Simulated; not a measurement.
The calculation used DFT PBE, scalar-relativistic, plane waves, PAW. All cells share a 420 eV cutoff and Γ-centred k meshes spaced at most about 0.3 Å⁻¹ (about 0.25 or finer for metals, 2π included). No spin polarisation.

All energies are static (0 K, no zero-point motion).

Compare these two cells of Ge4MoPt, each relaxed at this level.

A.

Space group P-3m1 (No. 164). a = 3.180 Å, b = 3.180 Å, c = 11.777 Å, α = 90.00°, β = 90.00°, γ = 120.00°
```json
{"atom": "Ge", "site": "2d", "symmetry": "3m.", "x": "0.3333", "y": "0.6667", "z": "0.8432"}
{"atom": "Ge", "site": "2d", "symmetry": "3m.", "x": "0.3333", "y": "0.6667", "z": "0.3415"}
{"atom": "Mo", "site": "1b", "symmetry": "-3m.", "x": "0.0000", "y": "0.0000", "z": "0.5000"}
{"atom": "Pt", "site": "1a", "symmetry": "-3m.", "x": "0.0000", "y": "0.0000", "z": "0.0000"}
```

B.

Space group P2_1/m (No. 11). a = 7.217 Å, b = 3.535 Å, c = 8.062 Å, α = 90.00°, β = 95.89°, γ = 90.00°
```tsv
atom	site	symmetry	x	y	z
Ge	2e	m	0.2524	0.7500	0.5080
Ge	2e	m	0.9491	0.7500	0.3217
Ge	2e	m	0.1386	0.2500	0.0869
Ge	2e	m	0.5218	0.2500	0.8690
Mo	2e	m	0.2356	0.7500	0.8551
Pt	2e	m	0.4162	0.2500	0.3421
```

Problem. Which is lower in energy, and by how much?

Solution. B is lower, by 138 meV/atom. A has space group P-3m1 (No. 164), 17.2 Å³/atom and no gap on its mesh; B has space group P2_1/m (No. 11), 17.1 Å³/atom and no gap. Counting Ge atoms around Mo and Pt (those within 1.25 times the shortest such distance or 1.15 times the sum of covalent radii), A has Mo 6, Pt 6 and B has Mo 9, Pt 6. B holds Ge–Ge pairs (shortest 2.52 Å); in A the shortest Ge–Ge distance is 2.85 Å, near bonding range too. Both come from invented guesses.

These runs have no spin–orbit coupling, which can matter for Pt. Cells relaxed within their symmetry can be saddle points.
